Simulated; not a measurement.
# What a trial cell of ScCl relaxes into

Method: DFT PBE, scalar-relativistic, plane waves, PAW. Cutoff 420 eV, Γ-centred k mesh, Gaussian smearing, no spin polarisation in the final step.

The start puts ScCl on the rock salt structure type (Fm-3m, No. 225), with Sc in place of Na, at a guessed volume.

```
Sc Cl
1.0
     0.00000    2.86246    2.86246
     2.86246    0.00000    2.86246
     2.86246    2.86246    0.00000
Sc Cl
1 1
Direct
  0.00000 0.00000 0.00000
  0.50000 0.50000 0.50000
```

Steps on the 6×6×6 mesh (2 atoms). 5 of 6 steps are shown, and the free energy counts from the last. Trial steps that were taken back and renewals of the plane-wave basis can be among the rows.

```
step  ΔF (meV/atom) V (Å³/atom) P (GPa)
   1          156.4        23.45    -7.71
   2           30.0        20.19    -4.18
   3            8.5        17.35     3.24
   4           -0.1        18.42    -0.44
   6            0.0        18.27     0.03
```

A final relaxation ran on a 18×18×18 mesh. The relaxed crystal, Fm-3m (No. 225):

Space group Fm-3m (No. 225). a = 5.266 Å, b = 5.266 Å, c = 5.266 Å, α = 90.00°, β = 90.00°, γ = 90.00°
```csv
atom,site,symmetry,x,y,z
Sc,4a,m-3m,0.0000,0.0000,0.0000
Cl,4b,m-3m,0.5000,0.0000,0.0000
```

```yaml
Volume_per_atom: 18.26 Å³
Density: 3.66 g/cm³
Energy_over_the_elements: -0.92 eV/atom
Gap_on_the_18×18×18_mesh: 0 eV (a metal)
```

Energies over the elements count from the elements' standard structures at the same level (Cl₂ as a molecule), with no empirical corrections.

The final run used a 18×18×18 mesh on its 2-atom cell and 0.10 eV smearing. The k mesh leaves about 4 meV/atom of noise in metals.

A structure relaxed within its symmetry needn't be a true minimum.

Cost: 3 runs of about 0.49 core-minutes in all, on Arm Neoverse V1 (shared hosts).